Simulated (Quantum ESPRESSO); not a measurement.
# MgS, zinc blende or diamond type, strained in the (001) plane, stepped through biaxial strain in the plane, part 3 of 6

Aim: how the results for MgS, zinc blende or diamond type, strained in the (001) plane change with biaxial strain in the plane.

Quantum ESPRESSO 7.5; plane-wave DFT, PBE, GBRV ultrasoft pseudopotentials.

So far. Step 2 (Relaxing cell and ions of the reference):  The last row is no step: it is a fresh SCF in the final cell with a new plane-wave basis, +0 meV from the row before. Step 3 (Relaxing cell and ions, -4 %):  The last row is no step: it is a fresh SCF in the final cell with a new plane-wave basis, -1 meV from the row before.

The structure was built from a prototype and need not be the compound's stable phase.

### 5. Complex band structure, -4 %

Level of this step: complex band structure by pwcond; plane-wave DFT, PBE, GBRV ultrasoft pseudopotentials (Quantum ESPRESSO).

pwcond with ikind = 0 solves for the decaying states at each energy.

m0.cbs.in reads:

```
&inputcond
  outdir = './out'
  prefixl = 'm0.scf'
  band_file = 'm0.cbs'
  ikind = 0
  ewind = 4.0
  epsproj = 1e-05
  nz1 = 7
  energy0 = 5.55
  denergy = -0.15
/
3
  0.00000000 0.00000000 1.00000000
  0.50000000 0.00000000 1.00000000
  0.50000000 0.50000000 1.00000000
45
```

Started as:

```sh
$ OMP_NUM_THREADS=1 mpirun -n 4 pwcond.x -in m0.cbs.in > m0.cbs.out
```

What it wrote:

```text
[banner, memory and clock lines left out]
Program PWCOND v.7.5 starts

          URL

     ./out/m0.scf.save/

     IMPORTANT: XC functional enforced from input :
     Exchange-correlation= PBE
                           (   1   4   3   4   0   0   0)
     Any further DFT definition will be discarded
     Please, verify this is what you really want

     Reading collected, re-writing distributed wavefunctions

===== INPUT FILE containing the left lead =====

     GEOMETRY:

     lattice parameter (alat)  =       7.3062  a.u.
     the volume                =     603.6536 (a.u.)^3
     the cross section         =      53.3803 (a.u.)^2
     l of the unit cell        =       1.5478 (alat)
     number of atoms/cell      =            4
     number of atomic types    =            2

     crystal axes: (cart. coord. in units of alat)
               a(1) = (  1.0000  0.0000  0.0000 )
               a(2) = (  0.0000  1.0000  0.0000 )
               a(3) = (  0.0000  0.0000  1.5478 )

   Cartesian axes

     site n.     atom                  positions (alat units)
          1        Mg     tau(  1)=(  0.0000  0.0000  1.5478  )
          2        S      tau(  2)=(  0.5000  0.0000  0.3870  )
          3        Mg     tau(  3)=(  0.5000  0.5000  0.7739  )
          4        S      tau(  4)=(  0.0000  0.5000  1.1609  )

     nr1s                      =           30
     nr2s                      =           30
     nr3s                      =           45
     nr1sx                     =           30
     nr2sx                     =           30
     nr3sx                     =           45
     nr1                       =           36
     nr2                       =           36
     nr3                       =           54
     nr1x                      =           36
     nr2x                      =           36
     nr3x                      =           54

 _______________________________
  Radii of nonlocal spheres:

     type       ibeta     ang. mom.          radius (alat units)
       Mg         1         0                    0.2073
       Mg         2         0                    0.2073
       Mg         3         0                    0.2073
       Mg         4         1                    0.2073
       Mg         5         1                    0.2073
       Mg         6         2                    0.2073
       Mg         7         2                    0.2073
       S          1         0                    0.2064
       S          2         0                    0.2064
       S          3         1                    0.2064
       S          4         1                    0.2064
       S          5         2                    0.2064
       S          6         2                    0.2064
----- General information -----

----- Complex band structure calculation -----

     nrx                       =           30
     nry                       =           30
     nz1                       =            7

     energy0               =         5.5E+00
     denergy               =        -1.5E-01
     nenergy               =         45
     ecut2d                =         4.0E+01
     ewind                 =         4.0E+00
     epsproj               =         1.0E-05

     number of k_|| points=    3
                       cryst. coord.
        k(    1) = (   0.0000000   0.0000000), wk =   0.3333333
        k(    2) = (   0.5000000   0.0000000), wk =   0.3333333
        k(    3) = (   0.5000000   0.5000000), wk =   0.3333333
----- Information about left lead -----

     nocros                   =           19
     noins                    =           55
     norb                     =           93
     norbf                    =           93
     nrz                      =           45

      iorb      type   ibeta   ang. mom.   m       position (alat)
        1        1       1        0        1   taunew(   1)=(  0.0000  0.0000  0.0000)
        2        1       2        0        1   taunew(   2)=(  0.0000  0.0000  0.0000)
        3        1       3        0        1   taunew(   3)=(  0.0000  0.0000  0.0000)
        4        1       4        1        1   taunew(   4)=(  0.0000  0.0000  0.0000)
        5        1       4        1        2   taunew(   5)=(  0.0000  0.0000  0.0000)
        6        1       4        1        3   taunew(   6)=(  0.0000  0.0000  0.0000)
        7        1       5        1        1   taunew(   7)=(  0.0000  0.0000  0.0000)
        8        1       5        1        2   taunew(   8)=(  0.0000  0.0000  0.0000)
        9        1       5        1        3   taunew(   9)=(  0.0000  0.0000  0.0000)
       10        1       6        2        1   taunew(  10)=(  0.0000  0.0000  0.0000)
       11        1       6        2        2   taunew(  11)=(  0.0000  0.0000  0.0000)
       12        1       6        2        3   taunew(  12)=(  0.0000  0.0000  0.0000)
       13        1       6        2        4   taunew(  13)=(  0.0000  0.0000  0.0000)
       14        1       6        2        5   taunew(  14)=(  0.0000  0.0000  0.0000)
       15        1       7        2        1   taunew(  15)=(  0.0000  0.0000  0.0000)
       16        1       7        2        2   taunew(  16)=(  0.0000  0.0000  0.0000)
       17        1       7        2        3   taunew(  17)=(  0.0000  0.0000  0.0000)
       18        1       7        2        4   taunew(  18)=(  0.0000  0.0000  0.0000)
       19        1       7        2        5   taunew(  19)=(  0.0000  0.0000  0.0000)
       20        2       1        0        1   taunew(  20)=(  0.5000  0.0000  0.3870)
       21        2       2        0        1   taunew(  21)=(  0.5000  0.0000  0.3870)
       22        2       3        1        1   taunew(  22)=(  0.5000  0.0000  0.3870)
       23        2       3        1        2   taunew(  23)=(  0.5000  0.0000  0.3870)
       24        2       3        1        3   taunew(  24)=(  0.5000  0.0000  0.3870)
       25        2       4        1        1   taunew(  25)=(  0.5000  0.0000  0.3870)
       26        2       4        1        2   taunew(  26)=(  0.5000  0.0000  0.3870)
       27        2       4        1        3   taunew(  27)=(  0.5000  0.0000  0.3870)
       28        2       5        2        1   taunew(  28)=(  0.5000  0.0000  0.3870)
       29        2       5        2        2   taunew(  29)=(  0.5000  0.0000  0.3870)
       30        2       5        2        3   taunew(  30)=(  0.5000  0.0000  0.3870)
       31        2       5        2        4   taunew(  31)=(  0.5000  0.0000  0.3870)
       32        2       5        2        5   taunew(  32)=(  0.5000  0.0000  0.3870)
       33        2       6        2        1   taunew(  33)=(  0.5000  0.0000  0.3870)
       34        2       6        2        2   taunew(  34)=(  0.5000  0.0000  0.3870)
       35        2       6        2        3   taunew(  35)=(  0.5000  0.0000  0.3870)
       36        2       6        2        4   taunew(  36)=(  0.5000  0.0000  0.3870)
       37        2       6        2        5   taunew(  37)=(  0.5000  0.0000  0.3870)
       38        1       1        0        1   taunew(  38)=(  0.5000  0.5000  0.7739)
       39        1       2        0        1   taunew(  39)=(  0.5000  0.5000  0.7739)
       40        1       3        0        1   taunew(  40)=(  0.5000  0.5000  0.7739)
       41        1       4        1        1   taunew(  41)=(  0.5000  0.5000  0.7739)
       42        1       4        1        2   taunew(  42)=(  0.5000  0.5000  0.7739)
       43        1       4        1        3   taunew(  43)=(  0.5000  0.5000  0.7739)
       44        1       5        1        1   taunew(  44)=(  0.5000  0.5000  0.7739)
       45        1       5        1        2   taunew(  45)=(  0.5000  0.5000  0.7739)
       46        1       5        1        3   taunew(  46)=(  0.5000  0.5000  0.7739)
       47        1       6        2        1   taunew(  47)=(  0.5000  0.5000  0.7739)
       48        1       6        2        2   taunew(  48)=(  0.5000  0.5000  0.7739)
       49        1       6        2        3   taunew(  49)=(  0.5000  0.5000  0.7739)
       50        1       6        2        4   taunew(  50)=(  0.5000  0.5000  0.7739)
       51        1       6        2        5   taunew(  51)=(  0.5000  0.5000  0.7739)
       52        1       7        2        1   taunew(  52)=(  0.5000  0.5000  0.7739)
       53        1       7        2        2   taunew(  53)=(  0.5000  0.5000  0.7739)
       54        1       7        2        3   taunew(  54)=(  0.5000  0.5000  0.7739)
       55        1       7        2        4   taunew(  55)=(  0.5000  0.5000  0.7739)
       56        1       7        2        5   taunew(  56)=(  0.5000  0.5000  0.7739)
       57        2       1        0        1   taunew(  57)=(  0.0000  0.5000  1.1609)
       58        2       2        0        1   taunew(  58)=(  0.0000  0.5000  1.1609)
       59        2       3        1        1   taunew(  59)=(  0.0000  0.5000  1.1609)
       60        2       3        1        2   taunew(  60)=(  0.0000  0.5000  1.1609)
       61        2       3        1        3   taunew(  61)=(  0.0000  0.5000  1.1609)
       62        2       4        1        1   taunew(  62)=(  0.0000  0.5000  1.1609)
       63        2       4        1        2   taunew(  63)=(  0.0000  0.5000  1.1609)
       64        2       4        1        3   taunew(  64)=(  0.0000  0.5000  1.1609)
       65        2       5        2        1   taunew(  65)=(  0.0000  0.5000  1.1609)
       66        2       5        2        2   taunew(  66)=(  0.0000  0.5000  1.1609)
       67        2       5        2        3   taunew(  67)=(  0.0000  0.5000  1.1609)
       68        2       5        2        4   taunew(  68)=(  0.0000  0.5000  1.1609)
       69        2       5        2        5   taunew(  69)=(  0.0000  0.5000  1.1609)
       70        2       6        2        1   taunew(  70)=(  0.0000  0.5000  1.1609)
       71        2       6        2        2   taunew(  71)=(  0.0000  0.5000  1.1609)
       72        2       6        2        3   taunew(  72)=(  0.0000  0.5000  1.1609)
       73        2       6        2        4   taunew(  73)=(  0.0000  0.5000  1.1609)
       74        2       6        2        5   taunew(  74)=(  0.0000  0.5000  1.1609)
       75        1       1        0        1   taunew(  75)=(  0.0000  0.0000  1.5478)
       76        1       2        0        1   taunew(  76)=(  0.0000  0.0000  1.5478)
       77        1       3        0        1   taunew(  77)=(  0.0000  0.0000  1.5478)
       78        1       4        1        1   taunew(  78)=(  0.0000  0.0000  1.5478)
       79        1       4        1        2   taunew(  79)=(  0.0000  0.0000  1.5478)
       80        1       4        1        3   taunew(  80)=(  0.0000  0.0000  1.5478)
       81        1       5        1        1   taunew(  81)=(  0.0000  0.0000  1.5478)
       82        1       5        1        2   taunew(  82)=(  0.0000  0.0000  1.5478)
       83        1       5        1        3   taunew(  83)=(  0.0000  0.0000  1.5478)
       84        1       6        2        1   taunew(  84)=(  0.0000  0.0000  1.5478)
       85        1       6        2        2   taunew(  85)=(  0.0000  0.0000  1.5478)
       86        1       6        2        3   taunew(  86)=(  0.0000  0.0000  1.5478)
       87        1       6        2        4   taunew(  87)=(  0.0000  0.0000  1.5478)
       88        1       6        2        5   taunew(  88)=(  0.0000  0.0000  1.5478)
       89        1       7        2        1   taunew(  89)=(  0.0000  0.0000  1.5478)
       90        1       7        2        2   taunew(  90)=(  0.0000  0.0000  1.5478)
       91        1       7        2        3   taunew(  91)=(  0.0000  0.0000  1.5478)
       92        1       7        2        4   taunew(  92)=(  0.0000  0.0000  1.5478)
       93        1       7        2        5   taunew(  93)=(  0.0000  0.0000  1.5478)
 ngper, shell number =          177          27
 ngper, n2d =          177         139
---  E-Ef =    5.5500000  k =    0.0000000   0.0000000
---  ie =          1  ik =          1
 Nchannels of the left tip =            0
 Right moving states:
   k1(2pi/a)   k2(2pi/a)   E-Ef (eV)
 Left moving states:
   k1(2pi/a)   k2(2pi/a)   E-Ef (eV)

---  E-Ef =    5.4000000  k =    0.0000000   0.0000000
---  ie =          2  ik =          1
 Nchannels of the left tip =            0
 Right moving states:
   k1(2pi/a)   k2(2pi/a)   E-Ef (eV)
 Left moving states:
   k1(2pi/a)   k2(2pi/a)   E-Ef (eV)
[... further energies and points left out ...]
---  E-Ef =   -0.9000000  k =    0.5000000   0.5000000
---  ie =         44  ik =          3
 Nchannels of the left tip =            0
 Right moving states:
   k1(2pi/a)   k2(2pi/a)   E-Ef (eV)
 Left moving states:
   k1(2pi/a)   k2(2pi/a)   E-Ef (eV)

---  E-Ef =   -1.0500000  k =    0.5000000   0.5000000
---  ie =         45  ik =          3
 Nchannels of the left tip =            0
 Right moving states:
   k1(2pi/a)   k2(2pi/a)   E-Ef (eV)
 Left moving states:
   k1(2pi/a)   k2(2pi/a)   E-Ef (eV)

Note: The following floating-point exceptions are signalling: IEEE_UNDERFLOW_FLAG
Note: The following floating-point exceptions are signalling: IEEE_UNDERFLOW_FLAG
Note: The following floating-point exceptions are signalling: IEEE_UNDERFLOW_FLAG
Note: The following floating-point exceptions are signalling: IEEE_UNDERFLOW_FLAG
```

Elapsed: 3 min, on 4 MPI ranks of Arm Neoverse V1, shared host; peak memory 0.31 GiB; 12 min of CPU time.

K across = (0, 0) in the cell's reciprocal vectors; values within 0.0025 1/Å of each other count once, columns are sorted by size at each energy, a dash where no further value was kept. Im kz of the slowest decaying states against energy, zero at the highest filled level of the SCF mesh:

| energy (eV) | decay 1 (Å⁻¹) | decay 2 (Å⁻¹) | decay 3 (Å⁻¹) |
| --- | --- | --- | --- |
| -1.05 | 0.345 | 0.883 | 1.36 |
| -0.75 | 0.857 | 1.34 | 1.84 |
| -0.45 | 0.83 | 1.31 | 1.82 |
| -0.15 | 0.107 | 0.802 | 1.28 |
| 0.00 | 0.06 | 0.148 | 0.787 |
| 0.15 | 0.176 | 0.251 | 0.773 |
| 0.45 | 0.214 | 0.398 | 0.743 |
| 0.90 | 0.245 | 0.51 | 0.696 |
| 1.20 | 0.254 | 0.556 | 0.663 |
| 1.50 | 0.256 | 0.589 | 0.628 |
| 1.80 | 0.251 | 0.59 | 0.612 |
| 2.10 | 0.24 | 0.55 | 0.629 |
| 2.40 | 0.221 | 0.506 | 0.639 |
| 2.70 | 0.193 | 0.457 | 0.646 |
| 3.00 | 0.151 | 0.401 | 0.648 |
| 3.30 | 0.072 | 0.333 | 0.647 |
| 3.60 | 0.246 | 0.643 | 0.833 |
| 4.05 | 0.631 | 0.755 | 1.45 |
| 4.35 | 0.619 | 0.698 | 1.42 |
| 4.65 | 0.605 | 0.634 | 1.39 |
| 4.95 | 0.562 | 0.588 | 1.36 |
| 5.25 | 0.104 | 0.476 | 0.567 |
| 5.55 | 0.14 | 0.369 | 0.544 |

K across = (1/2, 0) in the cell's reciprocal vectors; values within 0.0025 1/Å of each other count once, columns are sorted by size at each energy, a dash where no further value was kept. The Im kz of the slowest decaying states by energy, zero at the highest filled level of the SCF mesh:

| energy (eV) | decay 1 (Å⁻¹) | decay 2 (Å⁻¹) | decay 3 (Å⁻¹) |
| --- | --- | --- | --- |
| -1.05 | 1.03 | 1.35 | - |
| -0.75 | 0.937 | 1.32 | 2.09 |
| -0.60 | 0.104 | 0.871 | 1.31 |
| -0.30 | 0.211 | 0.616 | 1.28 |
| -0.15 | 0.243 | 0.479 | 1.26 |
| 0.00 | 0.268 | 0.702 | 1.25 |
| 0.15 | 0.289 | 0.784 | 1.24 |
| 0.30 | 0.307 | 0.83 | 1.22 |
| 0.60 | 0.335 | 0.883 | 1.19 |
| 0.75 | 0.345 | 0.898 | 1.18 |
| 1.05 | 0.362 | 0.917 | 1.15 |
| 1.20 | 0.368 | 0.922 | 1.13 |
| 1.50 | 0.376 | 0.926 | 1.10 |
| 1.65 | 0.379 | 0.926 | 1.08 |
| 1.95 | 0.38 | 0.922 | 1.05 |
| 2.10 | 0.38 | 0.919 | 1.03 |
| 2.40 | 0.375 | 0.909 | 0.996 |
| 2.55 | 0.371 | 0.903 | 0.979 |
| 2.85 | 0.361 | 0.89 | 0.943 |
| 3.00 | 0.354 | 0.882 | 0.925 |
| 3.30 | 0.337 | 0.864 | 0.887 |
| 3.45 | 0.326 | 0.854 | 0.868 |
| 3.75 | 0.3 | 0.828 | 0.834 |
| 3.90 | 0.284 | 0.808 | 0.822 |
| 4.20 | 0.246 | 0.765 | 0.798 |
| 4.35 | 0.221 | 0.743 | 0.786 |
| 4.65 | 0.156 | 0.697 | 0.758 |
| 4.80 | 0.104 | 0.673 | 0.744 |
| 5.10 | 0.621 | 0.713 | 1.66 |
| 5.25 | 0.594 | 0.697 | 1.65 |
| 5.55 | 0.534 | 0.662 | 1.62 |

K across = (1/2, 1/2) in the cell's reciprocal vectors; values within 0.0025 1/Å of each other count once, columns are sorted by size at each energy, a dash where no further value was kept. Table of Im kz of the slowest decaying states by energy, zero at the highest filled level of the SCF mesh:

| energy (eV) | decay 1 (Å⁻¹) | decay 2 (Å⁻¹) | decay 3 (Å⁻¹) |
| --- | --- | --- | --- |
| -1.05 | 0.225 | 0.285 | 2.08 |
| -0.90 | 0.275 | 0.341 | 2.07 |
| -0.75 | 0.313 | 0.376 | 2.06 |
| -0.45 | 0.367 | 0.419 | 2.04 |
| -0.30 | 0.388 | 0.432 | 2.02 |
| -0.15 | 0.405 | 0.442 | 2.01 |
| 0.00 | 0.419 | 0.448 | 2.00 |
| 0.15 | 0.43 | 0.452 | 1.99 |
| 0.45 | 0.449 | 0.455 | 1.97 |
| 0.60 | 0.454 | 1.96 | 2.10 |
| 0.75 | 0.452 | 0.46 | 1.95 |
| 0.90 | 0.448 | 0.464 | 1.94 |
| 1.05 | 0.444 | 0.467 | 1.93 |
| 1.20 | 0.438 | 0.469 | 1.92 |
| 1.50 | 0.422 | 0.47 | 1.89 |
| 1.65 | 0.413 | 0.469 | 1.88 |
| 1.80 | 0.403 | 0.467 | 1.87 |
| 1.95 | 0.391 | 0.464 | 1.86 |
| 2.10 | 0.379 | 0.46 | 1.85 |
| 2.40 | 0.349 | 0.451 | 1.82 |
| 2.55 | 0.332 | 0.445 | 1.81 |
| 2.70 | 0.313 | 0.438 | 1.80 |
| 2.85 | 0.292 | 0.431 | 1.79 |
| 3.00 | 0.268 | 0.422 | 1.78 |
| 3.30 | 0.207 | 0.403 | 1.75 |
| 3.45 | 0.167 | 0.392 | 1.74 |
| 3.60 | 0.109 | 0.379 | 1.73 |
| 3.75 | 0.366 | 1.72 | 1.92 |
| 3.90 | 0.352 | 1.71 | 1.92 |
| 4.05 | 0.336 | 1.69 | 1.91 |
| 4.35 | 0.3 | 1.67 | 1.89 |
| 4.50 | 0.279 | 1.66 | 1.88 |
| 4.65 | 0.255 | 1.64 | 1.87 |
| 4.80 | 0.228 | 1.63 | 1.86 |
| 4.95 | 0.196 | 1.62 | 1.85 |
| 5.25 | 0.084 | 0.099 | 1.59 |
| 5.40 | 0.112 | 1.58 | 1.82 |
| 5.55 | 0.13 | 1.56 | 1.82 |

(Part 3 of 6 ends here.)

[Logs are printed without paths, hosts, clocks, repeated set-up lines and the standing remarks that a program may print on its own settings, such as how far it seeks lower states.]

[Hosts, paths, dates, database ids (printed as entryN), source tags and the programs' standing remarks are cut or masked in the printed files.]

[Maps of the electrostatic potential energy from the unnamed code leave out the sawtooth potential of an applied field or a dipole correction, so their vacuum need not be flat; planar profiles and work functions include it.]
